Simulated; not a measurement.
## KRuO2: stable or not

The cell was found from a structure generator's guess, not taken from experiment.

Theory: DFT PBE, scalar-relativistic, plane waves, PAW. Cutoff 420 eV, Γ-centred 12×12×10 mesh (4-atom cell), Gaussian smearing of 0.10 eV, collinear spin.

```
CELL_PARAMETERS angstrom
3.79780 0.00000 0.00000
0.00000 3.79780 0.00000
0.00000 0.00000 4.48044
ATOMIC_POSITIONS crystal
K 0.50000 0.50000 0.50000
Ru 0.00000 0.00000 0.00000
O 0.50000 0.00000 0.00000
O 0.00000 0.50000 0.00000
```

Energies over the elements count from the elements' standard structures at the same level (O₂ as a molecule), with no fitted energy shifts.

Q: These tests were run: energy against the elements; phonons at Γ; elastic tensor. What do they show?

A:

```tsv
test	result
energy against the elements	−1.11 eV/atom
phonons at Γ	lowest optical mode 122 cm⁻¹
elastic tensor	least eigenvalue 21 GPa
```

It fails none of these tests. Other phases of the system weren't compared here, so this isn't yet thermodynamic stability. Phonons away from Γ weren't computed.

The run for the phonons used a 12×12×10 k mesh and Fermi–Dirac smearing of 0.15 eV. The run for the elastic tensor used a 12×12×10 k mesh and Fermi–Dirac smearing of 0.15 eV.

Wall times, where recorded: PBE single point (4 atoms), 15 s; PBE cell relaxation (2 runs, 4 atoms), 89 s to 6.4 min each; PBE elastic-constant run (4 atoms), 6.7 min; PBE phonon run, 8.3 min. They ran on one thread of Intel Xeon at 2.5 GHz (Skylake/Cascade Lake). Each time covers all that its run computed. The hosts were shared with other jobs. The program was a development build.
